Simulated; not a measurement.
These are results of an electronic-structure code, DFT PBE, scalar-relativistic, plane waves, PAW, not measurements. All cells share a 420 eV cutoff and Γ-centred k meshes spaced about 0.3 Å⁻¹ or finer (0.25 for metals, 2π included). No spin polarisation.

Temperature and zero-point effects are left out.

Two relaxed structures of Mg2GeN3:

A.

```
CELL_PARAMETERS angstrom
5.11086 -2.95726 0.00000
5.11086 2.95726 0.00000
0.00000 0.00000 4.97330
ATOMIC_POSITIONS crystal
Mg 0.16804 0.50156 0.97907
Mg 0.83196 0.49844 0.47907
Mg 0.50156 0.16804 0.47907
Mg 0.49844 0.83196 0.97907
Ge 0.83693 0.16307 0.99620
Ge 0.16307 0.83693 0.49620
N 0.83408 0.47215 0.91521
N 0.52785 0.16592 0.91521
N 0.86140 0.13860 0.37624
N 0.47215 0.83408 0.41521
N 0.16592 0.52785 0.41521
N 0.13860 0.86140 0.87624
```

B.

```
CELL_PARAMETERS angstrom
-1.51471 4.97401 2.49563
1.51471 -4.97401 2.49563
1.51471 4.97401 -2.49563
ATOMIC_POSITIONS crystal
Mg 0.67626 0.01179 0.66447
Mg 0.34733 0.01179 0.33553
Ge 0.00775 0.00775 0.00000
N 0.06516 0.22028 0.84488
N 0.37539 0.22028 0.15512
N 0.77811 0.27811 0.50000
```

Task: Which is lower in energy, and by how much?

Result: A is lower, by 27 meV/atom. A has Mg and Ge ordered on wurtzite sites, space group Cmc2_1 (No. 36), 12.5 Å³/atom and no gap on its mesh; B has Mg and Ge ordered on zinc blende sites, space group Imm2 (No. 44), 12.5 Å³/atom and no gap. Counting N atoms around Ge and Mg (those within 1.25 times the shortest such distance or 1.15 times the sum of covalent radii, 1.27 where that leaves under three), A and B both have Mg 4, Ge 4. Both come from trial cells of a structure search.

For metals, differences of a few meV/atom aren't resolved. In Imm2 an odd number of electrons in the primitive cell allows no gap without spin; a larger cell or a magnetic state could open one. With atoms moved at random, A and B came back.

Wall times, where recorded: PBE cell relaxation (2 runs, 6 to 12 atoms), 2.2 to 3.1 min each on one thread; PBE phonon run, 8.3 min on 3 threads. They ran on Intel Xeon 6975P-C (Granite Rapids). Launch command of the longest: `dft run input.yaml --threads 3 --pin off --max-ram 7680MiB --backend cpu --events-out ev --progress --plain --runs-dir out`. The times give a sense of scale, and aren't a controlled comparison. The hosts were shared, and the program was a development build.
